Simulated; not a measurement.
Method: DFT PBE, scalar-relativistic, plane waves, PAW. Settings: cutoff 420 eV, Γ-centred meshes spaced at most about 0.3 Å⁻¹, and about 0.25 Å⁻¹ or finer for metals (2π included), Gaussian smearing. Collinear spin in cells that started with moments and kept them past the coarse steps, no spin elsewhere.

Each of these unrelaxed guesses is relaxed in cell and atoms within its symmetry. A guess keeps its type if space group and coordination stay and the shape of the cell changes little (axis ratios within about 15 %, angles within 6°); the volume may change.

1. MgCd3S4

```cif
data_structure
_symmetry_space_group_name_H-M 'P-43m'
_symmetry_Int_Tables_number 215
_cell_length_a 5.6818
_cell_length_b 5.6818
_cell_length_c 5.6818
_cell_angle_alpha 90.000
_cell_angle_beta 90.000
_cell_angle_gamma 90.000
_cell_volume 183.43
loop_
_atom_site_label
_atom_site_type_symbol
_atom_site_symmetry_multiplicity
_atom_site_Wyckoff_symbol
_atom_site_fract_x
_atom_site_fract_y
_atom_site_fract_z
_atom_site_occupancy
Mg1 Mg 1 b 0.50000 0.50000 0.50000 1
Cd1 Cd 3 d 0.00000 0.00000 0.50000 1
S1 S 4 e 0.75000 0.75000 0.75000 1
```

2. FeCo2 (collinear spin from parallel moments)

```cif
data_structure
_symmetry_space_group_name_H-M 'P-6m2'
_symmetry_Int_Tables_number 187
_cell_length_a 2.4825
_cell_length_b 2.4825
_cell_length_c 12.0867
_cell_angle_alpha 90.000
_cell_angle_beta 90.000
_cell_angle_gamma 120.000
_cell_volume 64.51
loop_
_atom_site_label
_atom_site_type_symbol
_atom_site_symmetry_multiplicity
_atom_site_Wyckoff_symbol
_atom_site_fract_x
_atom_site_fract_y
_atom_site_fract_z
_atom_site_occupancy
Fe1 Fe 2 g 0.00000 0.00000 0.83333 1
Co1 Co 1 b 0.00000 0.00000 0.50000 1
Co2 Co 1 c 0.33333 0.66667 0.00000 1
Co3 Co 2 h 0.33333 0.66667 0.33333 1
```

3. Mg3NiS4 (collinear spin from parallel moments)

```cif
data_structure
_symmetry_space_group_name_H-M 'P-43m'
_symmetry_Int_Tables_number 215
_cell_length_a 5.3772
_cell_length_b 5.3772
_cell_length_c 5.3772
_cell_angle_alpha 90.000
_cell_angle_beta 90.000
_cell_angle_gamma 90.000
_cell_volume 155.47
loop_
_atom_site_label
_atom_site_type_symbol
_atom_site_symmetry_multiplicity
_atom_site_Wyckoff_symbol
_atom_site_fract_x
_atom_site_fract_y
_atom_site_fract_z
_atom_site_occupancy
Mg1 Mg 3 d 0.50000 0.00000 0.00000 1
Ni1 Ni 1 b 0.50000 0.50000 0.50000 1
S1 S 4 e 0.75000 0.25000 0.75000 1
```

4. BeSeS3

```cif
data_structure
_symmetry_space_group_name_H-M 'R3m:H'
_symmetry_Int_Tables_number 160
_cell_length_a 6.2277
_cell_length_b 6.2277
_cell_length_c 8.0991
_cell_angle_alpha 90.000
_cell_angle_beta 90.000
_cell_angle_gamma 120.000
_cell_volume 272.03
loop_
_atom_site_label
_atom_site_type_symbol
_atom_site_symmetry_multiplicity
_atom_site_Wyckoff_symbol
_atom_site_fract_x
_atom_site_fract_y
_atom_site_fract_z
_atom_site_occupancy
Be1 Be 3 a 0.33333 0.66667 0.66850 1
Se1 Se 3 a 0.33333 0.66667 0.14009 1
S1 S 9 b 0.04960 0.52480 0.05357 1
```

5. As3Se2

```cif
data_structure
_symmetry_space_group_name_H-M 'C2/m'
_symmetry_Int_Tables_number 12
_cell_length_a 5.9732
_cell_length_b 5.8112
_cell_length_c 6.1656
_cell_angle_alpha 90.000
_cell_angle_beta 104.245
_cell_angle_gamma 90.000
_cell_volume 207.43
loop_
_atom_site_label
_atom_site_type_symbol
_atom_site_symmetry_multiplicity
_atom_site_Wyckoff_symbol
_atom_site_fract_x
_atom_site_fract_y
_atom_site_fract_z
_atom_site_occupancy
As1 As 4 i 0.79890 0.50000 0.26150 1
As2 As 2 d 0.00000 0.50000 0.50000 1
Se1 Se 4 i 0.30870 0.50000 0.20110 1
```

**Question.** Which keep their type?

**Answer.** Guesses 1, 2 and 3 keep their type.

```tsv
guess	kept	start group	end group	V start (Å³/atom)	V end	b/a and c/a, end over start	nearest neighbours start	nearest neighbours end
1	yes	P-43m	P-43m	22.9	25.2	1.00, 1.00	Cd 4, Mg 4, S 4	Cd 4, Mg 4, S 4
2	yes	P-6m2	P-6m2	10.8	11.2	1.00, 1.02	Co 12, Fe 12	Co 12, Fe 12
3	yes	P-43m	P-43m	19.4	21.7	1.00, 1.00	Mg 4, Ni 4, S 4	Mg 4, Ni 4, S 4
4	no	R3m	R3m	18.1	29.2	1.00, 1.35	Be 12, S 1, Se 3	Be 3, S 2, Se 3
5	no	C2/m	C2/m	20.7	23.4	0.82, 1.26	As 1/2, Se 6	As 6/8, Se 4
```

Neighbours count within 15 % of an atom's shortest distance; end groups are read at 0.02 Å (0.05 Å in metals).

Weakly bound directions are ill-defined at this level, which has no dispersion term (BeSeS3 R3m, As3Se2 C2/m). In As3Se2 C2/m an odd number of electrons in the primitive cell allows no gap without spin; a larger cell or a magnetic state could open one. A magnetic state wasn't ruled out in cells without spin, among them As3Se2 C2/m. No Hubbard U is applied to the 3d shell of Ni. Another magnetic order may lie lower. Cells relaxed within their symmetry can be saddle points.

In counts of neighbours, a slash parts the counts of unlike sites.

Cost: 5 of the runs behind this (PBE cell relaxation; inputs of 5 to 8 atoms) needed 14 s to 38 min of wall time each (median 58 s), on 1 to 4 threads of various AMD EPYC, Arm Neoverse and Intel Xeon processors. Launch command of the longest: `dft run input.yaml --threads 1 --pin off --max-ram 2560MiB --backend cpu --events-out ev --progress --plain --runs-dir out`. The hosts were shared with other jobs. The program was a development build.
